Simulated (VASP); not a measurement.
## TiO: relaxation of cell and atoms with PBE

TiO:

```xyz
2
Lattice="3.0094 0.0000 0.0000 0.0000 3.0094 0.0000 0.0000 0.0000 3.6804" Properties=species:S:1:pos:R:3 pbc="T T T"
Ti    0.0000    0.0000    0.0000
O     0.0000    0.0000    1.8402
```

The cell was built by a generator and needn't be a form met in nature.

* Program: VASP 6.6.1
* Task: relaxation of cell and atoms
* Functional: PBE
* Potentials or basis: VASP PAW PBE potentials, release 64 (Ti_sv, O)
* Cutoff: 600 eV
* k mesh: 9 × 9 × 7
* Occupations: fermi-dirac, width 0.05 eV
* Spin: no spin polarisation
* Target pressure: 5 GPa
* Further INCAR settings: ALGO = Fast; EDIFF = 1e-06; IBRION = 2; EDIFFG = -0.01; NSW = 60; ISIF = 3
* Target pressure: 5 GPa

```json
{
  "Relaxed volume": "15.32 Å³/atom",
  "Relaxed cell": "a = 2.892 Å, b = 2.892 Å, c = 3.663 Å, α = 90.00°, β = 90.00°, γ = 90.00°",
  "Space group after relaxing (to 0.05 Å)": "P4/mmm (No. 123)",
  "Energy change on relaxing (the enthalpy is what falls)": "+19.2 meV/atom",
  "Ionic steps": "14",
  "Pressure after relaxing": "5.0 GPa",
  "Band gap on the k mesh": "none (metal or under the smearing width)"
}
```

Step by step:
| step | energy change (eV) | largest force (eV/Å) | pressure (GPa) | volume (Å³) |
| --- | --- | --- | --- | --- |
| 1 | 0.0000 | 0.0000 | 0.26 | 33.33 |
| 2 | 0.0608 | 0.0000 | 9.40 | 31.01 |
| 3 | 0.0221 | 0.0000 | 5.44 | 31.92 |
| 4 | 0.0288 | 0.0000 | 5.29 | 31.05 |
| 5 | 0.0412 | 0.0000 | 5.31 | 30.56 |
| 6 | 0.0403 | 0.0000 | 5.41 | 30.58 |
| 7 | 0.0339 | 0.0000 | 5.30 | 30.82 |
| 8 | 0.0395 | 0.0000 | 5.42 | 30.61 |
| 9 | 0.0353 | 0.0000 | 4.74 | 30.75 |
| 10 | 0.0377 | 0.0000 | 4.99 | 30.67 |
| 11 | 0.0378 | 0.0000 | 4.99 | 30.66 |
| 12 | 0.0382 | 0.0000 | 5.07 | 30.65 |
| 13 | 0.0378 | 0.0000 | 5.00 | 30.66 |
| 14 | 0.0383 | 0.0000 | 4.99 | 30.64 |

Final structure:
```xyz
2
Lattice="2.8923 0.0000 0.0000 0.0000 2.8923 0.0000 0.0000 0.0000 3.6632" Properties=species:S:1:pos:R:3 pbc="T T T"
Ti    0.0000    0.0000    0.0000
O     2.8923    2.8923    1.8316
```

Levels at points of the mesh, in eV from the Fermi level:
| k point | band 6 | band 7 | band 8 | band 9 | band 10 | band 11 | band 12 | band 13 |
| --- | --- | --- | --- | --- | --- | --- | --- | --- |
| (0.00, 0.00, 0.00) | -2.80 | -2.61 | -1.55 | -1.55 | -0.63 | 2.29 | 2.29 | 2.80 |

Wall time 2.4 min on 1 thread of Intel(R) Xeon(R) Platinum 8488C (Sapphire Rapids), with other jobs on the host, peak memory 0.17 GiB.

Caveat: the cell is relaxed towards a set pressure, so the enthalpy falls and the energy may rise; semilocal functionals often make such compounds metallic where correlation or magnetic order opens a gap, which also shifts bond lengths.
